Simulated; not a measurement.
Elements on the sites of an ideal zinc blende lattice, at a guessed lattice constant:

```yaml
crystal:
  lattice:
    - [-4.77276, -4.77276, 0.00000]
    - [0.00000, 4.77276, 4.77276]
    - [-4.77276, 4.77276, -4.77276]
  atoms:
    - { symbol: B, position: [0.66667, 0.33333, 0.33333] }
    - { symbol: B, position: [0.16667, 0.33333, 0.33333] }
    - { symbol: B, position: [0.50000, 0.50000, 0.00000] }
    - { symbol: B, position: [0.00000, 0.50000, 0.00000] }
    - { symbol: N, position: [0.33333, 0.16667, 0.91667] }
    - { symbol: N, position: [0.33333, 0.66667, 0.91667] }
    - { symbol: N, position: [0.16667, 0.83333, 0.58333] }
    - { symbol: Al, position: [0.50000, 0.00000, 0.00000] }
    - { symbol: Al, position: [0.00000, 0.00000, 0.00000] }
    - { symbol: Al, position: [0.83333, 0.16667, 0.66667] }
    - { symbol: Al, position: [0.33333, 0.16667, 0.66667] }
    - { symbol: Al, position: [0.83333, 0.66667, 0.66667] }
    - { symbol: Al, position: [0.33333, 0.66667, 0.66667] }
    - { symbol: Al, position: [0.66667, 0.83333, 0.33333] }
    - { symbol: Al, position: [0.16667, 0.83333, 0.33333] }
    - { symbol: P, position: [0.83333, 0.16667, 0.91667] }
    - { symbol: P, position: [0.66667, 0.33333, 0.58333] }
    - { symbol: P, position: [0.16667, 0.33333, 0.58333] }
    - { symbol: P, position: [0.50000, 0.50000, 0.25000] }
    - { symbol: P, position: [0.00000, 0.50000, 0.25000] }
    - { symbol: P, position: [0.83333, 0.66667, 0.91667] }
    - { symbol: P, position: [0.66667, 0.83333, 0.58333] }
    - { symbol: P, position: [0.50000, 0.00000, 0.25000] }
    - { symbol: P, position: [0.00000, 0.00000, 0.25000] }
```

Cell and atoms were relaxed without symmetry on coarser meshes and computed once more. All numbers below come from DFT PBEsol, scalar-relativistic, plane waves, PAW.

Settings: cutoff 420 eV, Γ-centred mesh 6×6×4 on the computed 24-atom cell, Gaussian smearing of 0.02 eV; no spin polarisation.

The relaxation ran on 2×2×2 (shifted) and then 4×4×3 k points with a smearing of 0.1 eV, from sites shaken by 0.02 Å.

Task: What does the relaxation give?

Result: A volume of 15.16 Å³/atom and a gap on the mesh of 0.42 eV. It lies 0.45 eV/atom below the elements' standard states (static lattices, no corrections for gases). The atoms leave their sites by 0.33 Å (root mean square) and 0.78 Å at most, and the cell stretches by up to 3.0 % at fixed volume.

```
B N Al P
1.0
    -4.99006   -5.05582   -0.13608
     0.11043    5.08203    5.04213
    -4.89174    4.81942   -4.89209
B N Al P
4 3 8 9
Direct
  0.67829 0.33358 0.30688
  0.17644 0.33906 0.32191
  0.50115 0.39211 0.99715
  0.03942 0.53353 0.00070
  0.35238 0.18341 0.91214
  0.25606 0.68969 0.92078
  0.16794 0.85056 0.61217
  0.45891 0.97838 0.98291
  0.03579 0.01515 0.99451
  0.83996 0.18350 0.65089
  0.32914 0.15600 0.67678
  0.86118 0.68477 0.66681
  0.28044 0.67965 0.70198
  0.65682 0.82076 0.32505
  0.17018 0.83356 0.38501
  0.86250 0.20712 0.92501
  0.67132 0.34770 0.53935
  0.18909 0.35620 0.55697
  0.48313 0.45772 0.22190
  0.00942 0.49084 0.24254
  0.81464 0.61594 0.93801
  0.63900 0.81810 0.60297
  0.50525 0.02169 0.25309
  0.02752 0.02693 0.26785
```

Cost: 2 runs of about 6 core-minutes in all (earlier runs that led there not counted), on Intel Xeon Platinum 8488C (Sapphire Rapids) (shared hosts).